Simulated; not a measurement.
# Equation of state of niobium, diamond

Theory: DFT, BLYP, plane waves (420 eV) with PAW, scalar-relativistic. (PAW data from PBE, frozen cores regenerated.)

The cell is scaled uniformly from the relaxed one, with fractional coordinates and shape fixed. Energies are extrapolated to zero smearing, pressures are those at the given smearing. Magnetic state: spin not included.

| V (Å³/atom) | E − E₀ (meV/atom) | P (GPa) |
| --- | --- | --- |
| 24.283 | 83.0 | 9.49 |
| 25.386 | 33.0 | 5.68 |
| 26.490 | 6.7 | 2.57 |
| 27.594 | 0.0 | 0.04 |
| 28.698 | 9.1 | -2.01 |
| 29.801 | 30.9 | -3.67 |
| 30.905 | 62.8 | -5.02 |

(1) Fit a third-order Birch-Murnaghan equation.

Answers

(1) V₀ = 27.47 Å³/atom, B₀ = 58 GPa, B₀′ = 4.3.

Time and hardware: 7 timed runs behind this (BLYP equation of state; inputs of 2 atoms) needed 1.6 to 2.7 s of wall time each (median 1.8 s), on 2 threads (processor not recorded). The program was a development build.
